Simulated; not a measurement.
# A sheet of SiF under strain

A free-standing layer, 4 atoms in a cell of 3.939 × 3.939 Å at 120° (chair type), 3.96 Å between its outer nuclei, built from a prototype, its stability not tested in these runs. The program: PBE+D3(BJ), PAW, 420 eV, 9×9×1 mesh. It is strained by x per cent equally along both axes, atoms relaxed; y is the tensile stress along x per length. The small cell can't ripple, as a free sheet would under compression.

| x (%) | y (N/m) |
| --- | --- |
| -4.0 | -2.98 |
| -2.0 | -1.38 |
| 0.0 | -0.01 |
| 2.0 | 1.14 |
| 4.0 | 2.03 |
| 7.0 | ? |

**Question.** Fit y = c1 x + c2 x² to the other rows, give the stiffness, and predict the missing row.

**Answer.** Least squares on the rows shown. y = 0.6270 x − 0.02971 x². The stiffness C11 + C12 is 100 c1 = 63 N/m, and the parabola would peak at x = 11 %, far outside the rows, so that is no strength. At x = 7.0 the fit asked for gives 2.93 N/m. The run gave 2.80 N/m, so the fit is 0.13 N/m too high, 2.2 % of the span of the series, against an rms of 0.006 N/m on the fitted rows. The row lies outside the fitted range. With a term in x³ added, a fit to the same known rows predicts 2.86 N/m, which recovers part of the miss; the known rows don't hold the rest.

Wall-clock times with 4 atoms in the input, where recorded: PBE+D3(BJ) relaxation (5 runs), 20 to 24 s each on one thread (processor not recorded); PBE+D3(BJ) cell relaxation, 40 s on one thread of Intel Xeon Platinum 8375C (Ice Lake). Each time covers all that its run computed. Some hosts were shared, and the program was a development build.
